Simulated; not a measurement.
Structure: AlBSb₂ as one 8-atom ordering (Cm) on the zincblende lattice, at its r2SCAN minimum. Space group Cm (No. 8), monoclinic; conventional cell a = 13.296 Å, b = 4.004 Å, c = 7.127 Å, β = 99.4°, 23.40 Å³ an atom. B has 4 Sb at 2.31–2.37 Å; Al has 4 Sb at 2.62–2.67 Å; B has 4 Sb at 2.29–2.38 Å; Al has 4 Sb at 2.61–2.68 Å; Sb has 2 B at 2.37 Å and 2 Al at 2.65–2.67 Å; Sb has 2 B at 2.31 Å and 2 Al at 2.62 Å; Sb has 3 B at 2.31–2.38 Å and 1 Al at 2.68 Å; Sb has 1 B at 2.29 Å and 3 Al at 2.61–2.63 Å.

3 runs of the program on this cell differ in the functional (and in the settings that go with it). Levels are in eV from each run's valence top; v1 is the last filled band, c1 the first empty one.

Run A, mean stress -0.8 GPa (compression positive):
```tsv
point	v5	v3	v1	c1	c2	c3
Γ	-1.84	-0.48	0.00	0.96	1.33	2.27
C	-3.77	-2.93	-1.80	1.80	2.03	2.64
Y₂	-1.77	-1.21	-0.51	0.78	0.98	1.33
M₂	-2.62	-2.14	-0.44	1.28	1.73	2.44
```

Run B, mean stress -0.9 GPa (compression positive):
```tsv
point	v5	v3	v1	c1	c2	c3
Γ	-1.87	-0.48	0.00	1.62	2.00	2.94
C	-3.83	-2.97	-1.81	2.45	2.69	3.30
Y₂	-1.78	-1.22	-0.53	1.43	1.63	1.98
M₂	-2.66	-2.17	-0.46	1.94	2.39	3.11
```

Run C, mean stress +1.1 GPa (compression positive):
```tsv
point	v5	v3	v1	c1	c2	c3
Γ	-1.72	-0.49	0.00	0.35	0.67	1.62
C	-3.51	-2.73	-1.69	1.22	1.43	1.98
Y₂	-1.67	-1.16	-0.46	0.21	0.39	0.78
M₂	-2.48	-2.05	-0.40	0.70	1.07	1.77
```

Q: Match the runs to PBE, HSE06, PBE0.

A: A is HSE06, B is PBE0, C is PBE. In order of the gap: PBE 0.21, HSE06 0.78, PBE0 1.43 eV.

Simulation only: spin-unpolarised, and no claim that this is the phase found in nature.

Spin-orbit coupling is left out, which matters wherever the heavy atoms make up the band edges.

The program warns that its thresholds are loose for a hybrid's stress.

The meshes of the hybrids are coarse, so their gaps aren't converged to the digits shown.

Wall time of the runs with 8 atoms in the input: PBE band structure, 22 s; PBE relaxation, 91 s; r2SCAN relaxation, 1.8 min; HSE06 single point, 3.3 min; PBE0 single point, 3.4 min. They ran on 4 threads of Arm Neoverse V1. Launch command: `dft run input.yaml --threads 4 --pin off --max-ram 6451MiB --backend cpu --events-out ev --progress --plain --runs-dir out`. Each time covers all that its run computed. The hosts were shared, and the program was a development build.
